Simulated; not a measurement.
Input

```yaml
crystal:
  lattice:
    - [-3.5025784946, 3.5021320448, 1.4387597046]
    - [3.5021320448, -3.5025784946, 1.4387597046]
    - [1.831160586, 1.831160586, -1.4395773781]
  atoms:
    - { symbol: Ta, position: [0.9999358771, 6.41229e-05, 0.0] }
    - { symbol: Ta, position: [0.7500641229, 0.2499358771, 0.5] }
hamiltonian:
  xc: r2scan
  pseudopotentials:
    kind: paw
    paw:
      Ta: "pseudopotentials/Ta.paw"
basis:
  ecutwfc: 500
  fft_grid_basis: typed
kpoints:
  mp_grid: { grid: [21, 21, 20], shift: [0, 0, 0] }
magnetization:
  spin_polarized: false
scf:
  occupations: { method: fermi_dirac, width: 0.1 }
output:
  write_density: true
  write_potential: true
  elf: true
  volumetric_format: npy
```

Output

```
Engine: dft, x86_64-unknown-linux-gnu
Pseudopotentials: kind: paw
Pseudopotential: Ta, paw, valence charge 13, recommended cutoff 500 eV (meta_gga) 
Functional definition: r2SCAN
  parameter k0 = 0.174
  parameter k1 = 0.065
  parameter a1 = 4.9479
  exchange = r2scan_x(k0 = k0, k1 = k1, a1 = a1)
  correlation = r2scan_c
Crystal: 2 atoms, lattice volume = 36.905 Å³
Basis set: ecut = 500 eV, 951 PW (Γ), exchange–correlation on 160×160×96 points (64 copies of the dense FFT grid, shifted against one another)
Bands: 17, of which v1, the nominal top of the filled ones, is band 13 counted from 1 (12 counted from 0)
Symmetry: 4 space group operations
Space group: C2/c (ITA 15), of the structure as read, at distance tolerance 3.3e-5 Å
k-points: 2321 of 8820
Non-local potential: Ta, projectors of the file, l = 0: 3, l = 1: 2, l = 2: 2, l = 3: 1
PAW form: soft (Blöchl's): semilocal exchange-correlation on the pseudo side does not see the compensation charge
PAW frozen core: Ta, regenerated for the run's functional (the file was generated under x = pbe(κ = 0.804, μ = 0.2195149727645171), c = pbe(β = 0.06672455060314922))
PAW one-centre angular grid: Ta, 590 points (default); XC on 160 Gauss nodes
Initial density: superposition of atomic densities (neutral atoms: chi_scale 0, normalization atom), corrected by the library's trained network
Initial wavefunctions: pseudopotential atomic-orbital guess
Functional: x = r2scan, c = r2scan; τ floored in thin density (d = 2e-4 eV/Å³)
SCF iter   1: F=—  HF=-19888.367888 eV  |F-HF|=—  |Δ(HF+E_count)|=         —  Δρ=8.22e-3  dr2=8.00e-3  dr2_τ=3.29e-2  ethr=1.77e-3  ⟨swp⟩=5.5  Hψ=192970  notcnv=0
SCF iter   2: F=—  HF=-19888.407911 eV  |F-HF|=—  |Δ(HF+E_count)|=   4.00e-2  Δρ=5.52e-3  dr2=3.86e-3  dr2_τ=5.85e-4  ethr=3.08e-5  ⟨swp⟩=2.7  Hψ=84928  notcnv=0
SCF iter   3: F=—  HF=-19888.411361 eV  |F-HF|=—  |Δ(HF+E_count)|=   3.45e-3  Δρ=6.51e-4  dr2=9.59e-5  dr2_τ=2.98e-5  ethr=1.49e-5  ⟨swp⟩=3.0  Hψ=72168  notcnv=0
SCF iter   4: F=—  HF=-19888.411401 eV  |F-HF|=—  |Δ(HF+E_count)|=   3.98e-5  Δρ=3.36e-4  dr2=1.31e-5  dr2_τ=3.74e-6  ethr=3.69e-7  ⟨swp⟩=2.9  Hψ=66644  notcnv=0
SCF iter   5: F=—  HF=-19888.411413 eV  |F-HF|=—  |Δ(HF+E_count)|=   1.20e-5  Δρ=5.63e-5  dr2=6.46e-7  dr2_τ=3.54e-7  ethr=5.04e-8  ⟨swp⟩=3.0  Hψ=71826  notcnv=0
SCF iter   6: F=—  HF=-19888.411413 eV  |F-HF|=—  |Δ(HF+E_count)|=   2.44e-7  Δρ=1.54e-5  dr2=1.02e-7  dr2_τ=4.49e-9  ethr=3.85e-10  ⟨swp⟩=4.0  Hψ=133729  notcnv=0
SCF iter   7: F=-19888.411413 eV  HF=-19888.411413 eV  |F-HF|=6.22e-10  |Δ(HF+E_count)|=   1.12e-8  Δρ=8.47e-6  dr2=2.16e-8  dr2_τ=1.24e-9  ethr=3.85e-10  ⟨swp⟩=3.0  Hψ=79829  notcnv=0
SCF 1 converged in 7 iterations: F = -19888.411413 eV  dr2 = 2.16e-8
SCF converged after 7 iterations
Free energy (F): -19888.411413 eV
Harris-Foulkes:  -19888.411413 eV  (|F-HF|=6.22e-10)
Internal energy: -19888.343474 eV  (E = F + TS)
E sigma→0 (E₀):  -19888.377443 eV
Entropy (-TS):   -0.067939 eV (-33.969 meV/atom)
Fermi energy:    18.202011 eV
--- Per-component energies (eV) ---
  E_band       = -246.277387
  E_kinetic    = 732.971133
  E_local      = -1130.000833  (includes V_loc(G=0)·N_el)
  E_nonlocal   = 29.629864
  E_hartree    = 391.421512
  E_xc         = -408.432995
  E_vxc        = -443.476369  (∫ρ·V_xc dr)
  E_paw        = -16845.763692  (= ΣΔE_a)
  E_vpaw       = -240.597774  (= ΣTr[D̂ρ^β])
  E_aug_tail   = 0.000160  (compensation charges beyond the density's cutoff)
  E_vtau       = 22.353496  (kinetic-family band-sum trace: ∫τ·v_τ [+ j·A + Jᵃ·Aᵃ] dr)
  E_ewald      = -2656.656062
  E_core_change = -1.512561  (= ΣΔE_core)
  E_smearing   = -0.067939  (= −TS)
  E_closure    = 0.000000  (closes the sum)
  Σ components = -19888.411413   (vs F -19888.411413, Δ=0.00e0)
--- Band table (eV; the first three rows and the last of 2321) ---
  k-point 0: bands = ["-50.9730", "-50.8680", "-17.4522", "-16.4307", "-16.2777", "-16.2725", "-16.2664", "-16.2420", "9.7964", "13.4689", "17.7931", "18.5166", "18.6268", "19.8093", "19.8375", "19.9713", "20.4753"]
  k-point 1: bands = ["-50.9707", "-50.8669", "-17.4427", "-16.4525", "-16.3009", "-16.2707", "-16.2669", "-16.2581", "9.8909", "13.5713", "17.7847", "18.4027", "18.5128", "19.8931", "19.9163", "19.9305", "20.3504"]
  k-point 2: bands = ["-50.9637", "-50.8638", "-17.4146", "-16.5156", "-16.3388", "-16.3346", "-16.2831", "-16.2505", "10.1685", "13.8698", "17.7318", "18.0967", "18.2122", "19.8682", "20.0029", "20.1437", "20.1621"]
  k-point 2320: bands = ["-50.8492", "-50.8492", "-17.4135", "-17.4135", "-16.5537", "-16.5537", "-16.4560", "-16.4560", "13.6203", "13.6203", "16.0705", "16.0705", "19.7627", "19.7627", "21.5424", "21.5424", "24.9244"]
```

Launched by

```sh
dft run input.yaml --threads 1 --pin off --max-ram 3584MiB --backend cpu --events-out ev --progress --plain --runs-dir out
```

On 1 thread of Intel(R) Xeon(R) Platinum 8259CL CPU @ 2.50GHz (Skylake/Cascade Lake) (shared host) this took about 240 s of wall time and 240 s of CPU time.
